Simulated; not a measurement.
Trial structure of AlCl5, not yet relaxed:

```
CELL_PARAMETERS angstrom
0.00000 4.25554 4.25554
4.25554 0.00000 4.25554
4.25554 4.25554 0.00000
ATOMIC_POSITIONS crystal
Al 0.00000 0.00000 0.00000
Cl 0.12500 0.62500 0.62500
Cl 0.62500 0.62500 0.62500
Cl 0.62500 0.12500 0.62500
Cl 0.62500 0.62500 0.12500
Cl 0.25000 0.25000 0.25000
```

The calculation used DFT PBE, scalar-relativistic, plane waves, PAW. Settings: cutoff 420 eV, Γ-centred mesh 4×4×4 on the computed 6-atom cell, Gaussian smearing of 0.10 eV; no spin polarisation.

The zero of energy is the elements' standard structures at the same level (Cl₂ as a molecule); no fitted shifts are applied.

Question: Estimate its pressure, forces and energy as it stands.

Answer: The pressure is -2.0 GPa (it wants to contract), the largest force is 0.07 eV/Å, and the energy is +0.48 eV/atom against the elements. The shortest distance is 3.01 Å.

Question: How much does it gain on relaxing, and where does it end?

Answer: Relaxing gains under 0.1 eV/atom (the start's value is from the coarse mesh, so the gain is rough) in 8 ionic steps and ends at +0.47 eV/atom on the finer mesh. The symmetry stays F-43m (No. 216). The volume per atom shrinks by 9.7 %, from 25.7 to 23.2 Å³. The shortest distance goes from 3.01 Å (Cl–Cl) to 2.89 Å (Cl–Cl). Conventional cell: a = 8.228 Å. Al is surrounded by 16 Cl at 3.41–3.56 Å (long contacts); Cl on a site of symmetry 3m has 6 Cl at 2.89–2.92 Å, 3 Cl at 3.41 Å and 3 Al at 3.41 Å (long contacts); Cl on a site of symmetry -43m has 12 Cl at 3.41 Å and 4 Al at 3.56 Å (long contacts).

The last run used an 8×8×8 mesh for its 6-atom cell and Gaussian smearing of 0.10 eV. The cell is a metal run without spin; a magnetic state may lie lower. The relaxation can't lower the symmetry of the start. A structure relaxed within its symmetry needn't be a true minimum. Another cell of AlCl5 relaxed alike, in P-62m, lies 1.08 eV/atom lower, so this cell isn't the stable form at this level.

Wall times with 6 atoms in the input, where recorded: PBE single point, 2.7 s; PBE cell relaxation (3 runs), 19 s to 2.5 min each. They ran on one thread of Intel Xeon Platinum 8259CL (Skylake/Cascade Lake). Launch command: `dft run input.yaml --threads 1 --pin off --max-ram 2560MiB --backend cpu --events-out ev --progress --plain --runs-dir out`. Each time covers all that its run computed. The hosts were shared, so the times are rough. The program was a development build.
